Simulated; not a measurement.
MgZn₂O₃: start and end of a relaxation

The guess for MgZn₂O₃ was proposed by analogy with related compounds (Cmc2_1, No. 36). Its size is a guess.

start:

Space group Cmc2_1 (No. 36). a = 9.780 Å, b = 5.630 Å, c = 5.150 Å, α = 90.00°, β = 90.00°, γ = 90.00°
```tsv
atom	site	symmetry	x	y	z
Mg	4a	m..	0.0000	0.6667	0.5000
Zn	8b	1	0.8333	0.8333	0.0000
O	8b	1	0.8333	0.8333	0.3800
O	4a	m..	0.0000	0.6667	0.8800
```

Computed with DFT PBE, scalar-relativistic, plane waves, PAW. Cutoff 420 eV, Gaussian smearing, Γ-centred meshes. Cell and atoms relax first on a coarse mesh, the cell is then made exact in the group found at 0.06 to 0.08 Å, and last on a converged mesh; the steps can't lower the symmetry of their start. No spin polarisation.

end:

Space group Cmc2_1 (No. 36). a = 9.847 Å, b = 5.685 Å, c = 5.262 Å, α = 90.00°, β = 90.00°, γ = 90.00°
```tsv
atom	site	symmetry	x	y	z
Mg	4a	m..	0.5000	0.1685	0.5011
Zn	8b	1	0.3334	0.3320	0.9985
O	8b	1	0.3343	0.3335	0.3810
O	4a	m..	0.5000	0.1628	0.8800
```

The symmetry stays Cmc2_1 (No. 36). The volume per atom grows by 3.9 %, from 11.8 to 12.3 Å³. The shortest distance goes from 1.96 Å (Mg–O and Zn–O) to 1.99 Å (Mg–O). The end is written in a standard setting, so origin, axes and order of atoms can differ from the start's.

```yaml
Volume_per_atom: 12.27 Å³
Density: 4.58 g/cm³
Formation_energy: −1.828 eV/atom
Gap_on_the_6×6×6_mesh_of_the_12-atom_cell: 1.62 eV
```

The zero of energy is the elements' standard structures at the same level (O₂ as a molecule); no fitted shifts are applied. A negative formation energy is needed for stability but isn't enough: competing phases decide.

The last run used Gaussian smearing of 0.02 eV. A later test with randomly moved atoms came back to the same energy, though modes that don't fit the test's cell weren't probed.

Timing: of two of the runs behind this (PBE cell relaxation; inputs of 12 atoms), the shorter took 36 s of wall time and the longer 4.8 min, on one thread of Intel Xeon Platinum 8259CL (Skylake/Cascade Lake). Launch command: `dft run input.yaml --threads 1 --pin off --max-ram 2560MiB --backend cpu --events-out ev --progress --plain --runs-dir out`. The hosts were shared, so the times are rough. The program was a development build.
